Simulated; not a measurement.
Two states of CuO

```xyz
4
Lattice="4.2034 2.1017 2.1017 2.1017 4.2034 2.1017 2.1017 2.1017 4.2034" Properties=species:S:1:pos:R:3 pbc="T T T"
Cu    0.0000    0.0000    0.0000
Cu    4.2034    4.2034    4.2034
O     2.1017    2.1017    2.1017
O     6.3051    6.3051    6.3051
```

Level: r2SCAN; 500 eV; 7×7×7 Γ-centred mesh; gaussian occupations (width 0.0195 eV); the program, fixed geometry.

State A: Cu1 down, Cu2 down, O3 down, O4 down (collinear spin). State B: no moments (collinear spin).

Task: Which state is lower, and how do they differ?

Result: State A is lower by 26.6 meV an atom at zero smearing.

```tsv
state	free energy (meV/atom)	largest moment in a small sphere (μB)	net moment (μB/cell)	gap on mesh (eV)	pressure (GPa)	largest force (eV/Å)
A	0.0	0.65	1.99	metal	0.3	0.00
B	26.5	0.00	0.00	metal	-2.5	0.00
```

Origin: a known structure type with other elements, at an estimated volume, so it need not be a known compound. Caveats: the k mesh is coarse if the cell is a metal.

Cost: two timed runs behind this (inputs of 4 atoms) took 92 s of wall time each, on one thread (processor not recorded). The program was a development build.
